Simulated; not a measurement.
Below is a relaxed structure of VSnTe₃. The cell was found from a proposed guess, not taken from experiment.

Level of theory: DFT PBE, scalar-relativistic, plane waves, PAW. Cutoff 420 eV, Γ-centred mesh, Gaussian smearing, collinear spin.

```
CELL_PARAMETERS angstrom
7.44243 0.00000 0.00000
-3.72121 6.44533 0.00000
0.00000 0.00000 6.18601
ATOMIC_POSITIONS crystal
V 0.66667 0.33333 0.00000
V 0.33333 0.66667 0.00000
Sn 0.00000 0.00000 0.25478
Sn 0.00000 0.00000 0.74522
Te 0.60717 0.60717 0.24595
Te 0.39283 0.00000 0.24595
Te 0.00000 0.39283 0.24595
Te 0.60717 0.00000 0.75405
Te 0.00000 0.60717 0.75405
Te 0.39283 0.39283 0.75405
```

The zero of energy is the elements' standard structures at the same level; no fitted shifts are applied. The references include grey tin.

(1) What space group does it have?

(2) How far does it lie from the elements in energy?

(3) Is it a metal?

(4) Which magnetic moments does it keep?

Results:

(1) P-31m (No. 162). Conventional cell: a = 7.442 Å, c = 6.186 Å. V is surrounded by 6 Te at 2.75 Å; around Sn lie 3 Te at 2.92 Å and 2 Sn at 3.03–3.15 Å; around Te lie 2 V at 2.75 Å and 1 Sn at 2.92 Å.

(2) −0.17 eV/atom.

(3) Yes, bands cross the Fermi level on the 6×6×6 mesh.

(4) 0.33 μB per atom net, the space between the atoms included; by site: V 1.8 (×2) μB.

The last run used collinear spin, a 6×6×6 mesh for its 10-atom cell and Gaussian smearing of 0.10 eV. Spin–orbit coupling, which can matter for Te, is left out. The reference form of Te is held partly by dispersion forces, which this level lacks. Another magnetic order may lie lower. A structure relaxed within its symmetry needn't be a true minimum. Another cell of the same search, in P3m1, lies 58 meV/atom lower, so this cell isn't the stable form at this level.

Time and hardware: 3 of the runs behind this (PBE cell relaxation; inputs of 5 to 10 atoms) took 78 s to 11 min of wall time each, on one thread of Intel Xeon 6975P-C (Granite Rapids). Launch command: `dft run input.yaml --threads 1 --pin off --max-ram 2560MiB --backend cpu --events-out ev --progress --plain --runs-dir out`. The hosts were shared, so the times are rough. The program was a development build.
